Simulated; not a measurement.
**Rb2HfF6, a known structure type with other elements, at an estimated volume**

```xyz
9
Lattice="6.1468 0.0000 0.0000 -3.0734 5.3233 0.0000 0.0000 0.0000 4.8096" Properties=species:S:1:pos:R:3 pbc="T T T"
F    -1.5336    4.4343    0.9908
F     0.0000    1.7780    0.9908
F     1.5336    4.4343    0.9908
F     4.6070    0.8890    3.8189
F     1.5398    0.8890    3.8189
F     3.0734    3.5453    3.8189
Rb   -0.0003    3.5490    3.3235
Rb    3.0737    1.7742    1.4862
Hf    0.0000    0.0000    0.0000
```

Method: r2SCAN, no spin polarisation; PAW, plane waves to 500 eV, 5×5×5 Γ-centred mesh, fermi-dirac occupations (width 0.1 eV), atoms fixed.

**Question.** Is it stable against the elements?

**Answer.** -3.66 eV an atom against the elements' usual phases (free molecules for gases, crystals otherwise, with no correction for O₂ or N₂), so it is bound against them; other compounds may still compete. Relaxing would lower it.

**Question.** Where is the largest force?

**Answer.** The largest is on F3 (and as large on other atoms): 0.84 eV/Å, components (0.70, 0.40, 0.24). It makes 46° with the line to a nearest neighbour, Hf9 at 2.04 Å.

**Question.** Describe some of the short contacts.

**Answer.** F–Hf at 2.04 Å: least valence density 0.73 e/Å³ and ELF 0.16 there. Rb–F at 2.93 Å: least valence density 0.08 e/Å³ and ELF 0.02 there, a closed-shell (ionic or weak) contact. Both are smooth PAW fields, read partly inside the augmentation spheres.

**Question.** Is there a gap, and of what kind?

**Answer.** The gap is 7.07 eV, direct at the points sampled. A semilocal functional usually gives too small a gap.

**Question.** Which orbitals make up the band edges?

**Answer.** Within 0.7 eV of the edges, the states project mainly on F p (98 %) below the gap and on Hf d (68 %) and F p (14 %) above it.

Origin: a known structure type with other elements, at an estimated volume, so it need not be a known compound.

The run behind this (9 atoms in its input) needed 1.7 min of wall time on one thread (processor not recorded). The program was a development build.
